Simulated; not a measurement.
Level of theory: DFT PBE, scalar-relativistic, plane waves, PAW. All cells share a 420 eV cutoff and Γ-centred k meshes spaced at most about 0.3 Å⁻¹ (about 0.25 or finer for metals, 2π included). No spin polarisation.

All energies are static (0 K, no zero-point motion).

Problem. Which of these relaxed structures of PdPt₂ is the lowest in energy?
A.

Space group P4/mmm (No. 123). a = 5.161 Å, b = 5.161 Å, c = 2.518 Å, α = 90.00°, β = 90.00°, γ = 90.00°
```csv
atom,site,symmetry,x,y,z
Pd,1b,4/mmm,0.0000,0.0000,0.5000
Pt,2e,mmm.,0.0000,0.5000,0.5000
```

B.

Space group P6/mmm (No. 191). a = 4.507 Å, b = 4.507 Å, c = 2.716 Å, α = 90.00°, β = 90.00°, γ = 120.00°
```json
{"atom": "Pd", "site": "1a", "symmetry": "6/mmm", "x": "0.0000", "y": "0.0000", "z": "0.0000"}
{"atom": "Pt", "site": "2d", "symmetry": "-6m2", "x": "0.3333", "y": "0.6667", "z": "0.5000"}
```

Solution. B. The other, A, lies 0.98 eV/atom higher. Counting all near atoms (those within 1.25 times the shortest distance at each site): B has Pd 14, Pt 11; A has Pd 6, Pt 4. Both come from invented guesses. Even the lowest of the cells shown lies +0.08 eV/atom against the elements.

These runs have no spin–orbit coupling, which can matter for Pt. Cells relaxed within their symmetry can be saddle points. Some types were kept out of the candidates beforehand, so the set may lack a known form.
